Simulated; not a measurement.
# Charge transition levels of Si started on a N site in wurtzite BN

Supercell of 96 atoms (a = 7.623 Å, b = 8.802 Å, c = 8.407 Å, α = 90.00°, β = 90.00°, γ = 90.00°), the single k point (¼, ¼, ¼) without its symmetry partners, the program with PAW and plane waves, without spin–orbit coupling. Each charge state was relaxed with PBEsol; other functionals are single points on PBEsol atoms; where several starts ran, each row takes the lowest. The valence top and gap of the host come from its small cell on a dense mesh, with the band extrema sought between the mesh points, lined up by the mean potential. Energies hold the monopole and alignment terms (assumed dielectric constant 7) and put the Fermi level at the host's valence top.

PBEsol (host gap 4.96 eV):

| charge | energy less that of q = +1 (eV) | moment (μB) | nearest atoms to the placed atom or the middle of the vacant sites (Å) |
| --- | --- | --- | --- |
| +1 | 0.000 | 0 (no spin) | B 1.79, B 1.81, B 1.83, B 1.98 |
| 0 | 1.191 | 1.0 | B 1.80, B 1.80, B 1.82, B 1.86 |
| −1 | 3.542 | 0 (no spin) | B 1.79, B 1.79, B 1.79, B 1.80 |

(1) Where do the PBEsol transition levels lie? A level (q/q′) is [E(q′) − E(q)]/(q − q′).

HSE06 (host gap 6.52 eV):

| charge | energy less that of q = +1 (eV) | moment (μB) | nearest atoms to the placed atom or the middle of the vacant sites (Å) |
| --- | --- | --- | --- |
| +1 | 0.000 | 0 (no spin) | B 1.79, B 1.81, B 1.83, B 1.98 |
| 0 | 1.736 | 1.0 | B 1.80, B 1.80, B 1.82, B 1.86 |
| −1 | 4.803 | 0 (no spin) | B 1.79, B 1.79, B 1.79, B 1.80 |

(2) Where do the HSE06 transition levels lie? A level (q/q′) is [E(q′) − E(q)]/(q − q′).

(3) By HSE06 the formation energies against the elements at the valence top are 10.42 eV (q = +1), 12.16 eV (q = 0), 15.22 eV (q = −1). Which of these states is stable with the Fermi level 3.26 eV above the valence top?

## Answers

(1) Among the charges computed, from the valence top: (+1/0) at 1.19 eV; (0/−1) at 2.35 eV.

(2) Among the charges computed, from the valence top: (+1/0) at 1.74 eV; (0/−1) at 3.07 eV.

(3) E(q) + q·E_F gives 13.68 eV (q = +1), 12.16 eV (q = 0), 11.96 eV (q = −1), so q = −1 (charges beyond the list could lie lower).

Silicon on the nitrogen site acts as a deep acceptor, with its (0/−1) level near mid-gap in both functionals, so it should not supply free holes at ordinary temperatures. Silicon has one valence electron fewer than nitrogen, and its lower electronegativity probably lifts the Si–B bonding states well above the N 2p valence top, where they can also give up a second electron, hence the (+1/0) level. The negative state fills this bonding shell and has four nearly equal Si–B distances. Removing electrons spreads these distances, most clearly in the positive state, which suggests a Jahn–Teller-like distortion. HSE06 places both levels further above the valence top, probably in large part because it lowers the valence band itself. The formation energy of 11.96 eV with the Fermi level near mid-gap makes the defect very scarce in equilibrium under these reference conditions, as expected for a large atom squeezed into a small anion site. A triplet positive state, plausible for two holes in nearly degenerate orbitals, remains untested and would raise the (+1/0) level if lower in energy.

Wall-clock times, where recorded: PBEsol single point (5 runs, 2 to 96 atoms), 0.7 to 3.6 s each on 7 to 8 threads, plus one NVIDIA GB300 GPU for 4 of the runs; PBEsol relaxation (3 runs, 96 atoms), 4.4 to 12 s each on one NVIDIA GB200 GPU, with 8 threads; HSE06 single point (8 runs, 2 to 96 atoms), 10 s to 12 min each on 2 to 8 threads, plus one NVIDIA GB200 or GB300 GPU for 6 of the runs. They ran on 2 to 8 threads of Arm Neoverse V2 (where recorded), plus one NVIDIA GB200 or GB300 GPU for 13 of the runs. Launch command of the longest: `dft run in.yaml --threads 8 --pin off --max-ram 118750MiB --runs-dir r --events-out ev --progress --plain --backend cuda --devices 0,`. This isn't a like-for-like benchmark. Some machines were shared, and the program was a development build.
